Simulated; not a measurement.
# Is this Al2In3Sb5 structure a true minimum?

The structure comes from a generated guess, relaxed at this level; another structure or a mixture of phases may lie lower.

The calculation used an electronic-structure code, DFT PBE, scalar-relativistic, plane waves, PAW. Plane waves to 420 eV, a k mesh through Γ of 12×12×12 on the computed 10-atom cell and Gaussian smearing (0.10 eV); no spin polarisation.

The cell below (10 atoms, space group R3m (No. 160)) is relaxed within its symmetry.

```yaml
crystal:
  lattice:
    - [2.28595, 1.31979, 18.69204]
    - [-2.28595, 1.31979, 18.69204]
    - [0.00000, -2.63959, 18.69204]
  atoms:
    - { symbol: Al, position: [0.99925, 0.99925, 0.99925] }
    - { symbol: Al, position: [0.20055, 0.20055, 0.20055] }
    - { symbol: In, position: [0.39888, 0.39888, 0.39888] }
    - { symbol: In, position: [0.80142, 0.80142, 0.80142] }
    - { symbol: In, position: [0.60020, 0.60020, 0.60020] }
    - { symbol: Sb, position: [0.04726, 0.04726, 0.04726] }
    - { symbol: Sb, position: [0.44982, 0.44982, 0.44982] }
    - { symbol: Sb, position: [0.85267, 0.85267, 0.85267] }
    - { symbol: Sb, position: [0.24855, 0.24855, 0.24855] }
    - { symbol: Sb, position: [0.65139, 0.65139, 0.65139] }
```

For the test it was strained at random (σ = 1.5 % a component), the atoms were moved at random (σ = 0.10 Å), and all was relaxed again on a coarse 6×6×6 mesh (in the run’s order of axes) with 0.20 eV smearing, with no symmetry imposed.

Spin–orbit coupling, which can matter for Sb, is left out.

Task: What happens?

Result: It returns, within 1 meV/atom of the unmoved cell on that mesh and with the same symmetry when read at 0.1 Å (P1 at 0.01 Å, so small strains and shifts remain). So it is stable against the distortions that fit this cell and that this random move excites. Modes that don't fit the cell aren't tested.

Wall-clock times with 10 atoms in the input, where recorded: PBE single point, 8.8 s; PBE cell relaxation (2 runs), 3.1 to 8.6 min each. They ran on 4 threads of Arm Neoverse V2 or Intel Xeon 6975P-C (Granite Rapids). Launch command: `dft run input.yaml --threads 4 --pin off --max-ram 8192MiB --backend cpu --events-out ev --progress --plain --runs-dir out`. This isn't a like-for-like benchmark. The hosts were shared, so the times are rough. The program was a development build.
